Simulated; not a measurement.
## Na started on a Zn site next to Zn started in the widest void in wurtzite ZnO, 97 atoms, charge +1

All numbers come from an electronic-structure code (PAW, plane waves, no spin–orbit coupling) at the single k point (¼, ¼, ¼) without its symmetry partners. The atoms were relaxed with PBEsol in a fixed cell; other functionals are single points on those atoms unless said otherwise. The valence top and gap of the host come from its small cell on a dense mesh, with the band extrema sought between the mesh points, lined up by the mean potential, PBEsol gap 0.70 eV, HSE06 gap 2.53 eV, r²SCAN gap 1.24 eV. The charge correction uses an assumed dielectric constant of 8.3.

Relaxed structure:

```
CELL_PARAMETERS angstrom
9.68977 0.00000 0.00000
0.00000 11.18878 0.00000
0.00000 0.00000 10.42904
ATOMIC_POSITIONS crystal
Zn 0.16212 0.07967 0.24338
Zn 0.16841 0.08435 0.74899
Zn 0.00001 0.33251 0.25271
Zn 0.00001 0.33415 0.75336
Zn 0.49997 0.07924 0.25123
Zn 0.50003 0.07529 0.75574
Zn 0.33399 0.32910 0.25593
Zn 0.32592 0.33651 0.76576
Zn 0.16814 0.58205 0.25054
Zn 0.16565 0.58323 0.74888
Zn 0.99999 0.82912 0.24568
Zn 0.99998 0.83216 0.74922
Zn 0.83785 0.07968 0.24332
Zn 0.83161 0.08433 0.74903
Zn 0.66604 0.32911 0.25590
Zn 0.67413 0.33645 0.76577
Zn 0.50010 0.59927 0.23686
Zn 0.50001 0.58017 0.74695
Zn 0.33095 0.83315 0.24873
Zn 0.33278 0.83178 0.74721
Zn 0.83193 0.58205 0.25056
Zn 0.83437 0.58326 0.74884
Zn 0.66902 0.83315 0.24866
Zn 0.66714 0.83178 0.74718
Zn 0.99975 0.17073 0.50220
Zn 0.99986 0.16643 0.99676
Zn 0.31485 0.14505 0.49047
Zn 0.33341 0.16405 0.00476
Zn 0.17185 0.41151 0.50275
Zn 0.16497 0.41712 0.00650
Zn 0.99993 0.65649 0.49766
Zn 0.99983 0.66484 0.99986
Zn 0.68483 0.14494 0.49045
Zn 0.66627 0.16404 0.00478
Zn 0.49982 0.41845 0.01150
Zn 0.32839 0.67715 0.49824
Zn 0.33141 0.66636 0.99282
Zn 0.15651 0.91169 0.50084
Zn 0.16633 0.91529 0.99590
Zn 0.82776 0.41161 0.50280
Zn 0.83468 0.41713 0.00649
Zn 0.67134 0.67710 0.49819
Zn 0.66830 0.66637 0.99276
Zn 0.49982 0.91183 0.49718
Zn 0.49981 0.91330 0.00066
Zn 0.84308 0.91158 0.50079
Zn 0.83332 0.91526 0.99588
Zn 0.49993 0.27427 0.57327
O 0.00003 0.16831 0.18552
O 0.00002 0.16732 0.69078
O 0.33329 0.16356 0.19388
O 0.34140 0.17016 0.68482
O 0.16906 0.41368 0.19537
O 0.16670 0.41525 0.69181
O 0.00006 0.66171 0.18893
O 0.00003 0.66621 0.68685
O 0.66674 0.16357 0.19389
O 0.65867 0.17008 0.68477
O 0.50006 0.42149 0.20359
O 0.50001 0.40810 0.69555
O 0.32645 0.66936 0.18078
O 0.33346 0.66457 0.68753
O 0.16449 0.91469 0.18441
O 0.16625 0.91812 0.68917
O 0.83102 0.41370 0.19536
O 0.83329 0.41526 0.69185
O 0.67371 0.66938 0.18071
O 0.66656 0.66457 0.68752
O 0.49999 0.91449 0.18937
O 0.49995 0.91410 0.68677
O 0.83552 0.91468 0.18438
O 0.83371 0.91808 0.68913
O 0.15131 0.07531 0.43298
O 0.16807 0.08384 0.93716
O 0.99977 0.33516 0.44220
O 0.99983 0.33413 0.94188
O 0.49980 0.08385 0.44325
O 0.49984 0.08185 0.94212
O 0.33619 0.31803 0.44865
O 0.33394 0.33262 0.95081
O 0.17159 0.57813 0.44049
O 0.16526 0.58049 0.93761
O 0.99984 0.82217 0.43522
O 0.99982 0.83110 0.93736
O 0.84832 0.07522 0.43293
O 0.83161 0.08383 0.93719
O 0.66352 0.31801 0.44866
O 0.66572 0.33261 0.95081
O 0.49984 0.63909 0.41758
O 0.49984 0.58053 0.93739
O 0.32644 0.84428 0.43696
O 0.33352 0.83350 0.93545
O 0.82819 0.57818 0.44052
O 0.83442 0.58050 0.93757
O 0.67310 0.84421 0.43691
O 0.66609 0.83352 0.93543
Na 0.49992 0.45885 0.45336
```

Chemical potentials μ are those of reference phases of the elements at zero temperature by the same functional (the usual solids, diamond for C, grey Sn, and the molecules H2, N2, O2, F2, Cl2, Br2 and S8).

```tsv
functional	E(defect) − E(host) − Σ nμ + q·E_VBM (eV)	monopole (eV)	alignment (eV)	formation energy at E_F = VBM (eV)	moment (μB)	wall time, shared host
PBEsol	0.11	0.24	0.01	0.36	0 (no spin)	23 s on NVIDIA H100 (relaxation)
HSE06	-0.54	0.24	0.02	-0.28	0 (no spin)	87 s on NVIDIA H100
r²SCAN	-0.03	0.24	0.02	0.23	0 (no spin)	14 s on NVIDIA H100
```

HSE06 one-electron levels near the gap (the ten most localised at most), from the host's valence top, not corrected for the charge's images:

| level (eV) | spin | filling | atoms sharing it | element of the atom with most weight |
| --- | --- | --- | --- | --- |
| -0.26 | both | 2.00 | 46.4 | spread |
| -0.21 | both | 2.00 | 36.5 | spread |
| -0.16 | both | 2.00 | 16.8 | O |
| -0.04 | both | 2.00 | 49.7 | spread |
| 0.03 | both | 2.00 | 50.1 | spread |

r²SCAN one-electron levels near the gap (the ten most localised at most), from the host's valence top, not corrected for the charge's images:

```tsv
level (eV)	spin	filling	atoms sharing it	element of the atom with most weight
-0.28	both	2.00	68.2	spread
-0.25	both	2.00	54.3	spread
-0.19	both	2.00	48.0	spread
-0.16	both	2.00	22.4	O
-0.04	both	2.00	58.6	spread
0.04	both	2.00	59.1	spread
```

All elements are taken at their own reference at once; growth conditions shift these energies, within the limits that competing phases set.

One k point and a cell of this size can leave errors of several tenths of an eV in such numbers.

The added Zn supplies two electrons and Na on a Zn site accepts one, so the pair in charge +1 is best read as Zn²⁺ beside Na⁺, with the donor only partly compensated. This ionic picture fits the absence of any listed level deep in the gap. Na has moved off the Zn site, away from the added Zn, as expected from cation repulsion and the larger size of Na⁺.

Since one Zn is removed and one added, the net change is a single extra Na atom. The formation energy therefore depends on the Na chemical potential, with those of Zn and O cancelling. The small values at the valence top suggest that such donors could compensate holes in Na-doped, p-type material, while a rising Fermi level makes this charge state costlier. Whether formation is exothermic remains open: HSE06 gives -0.28 eV but PBEsol 0.36 eV, probably in part because the hybrid lowers the valence top. Nothing here shows that the pair is favoured over interstitial Na, which has the same composition.
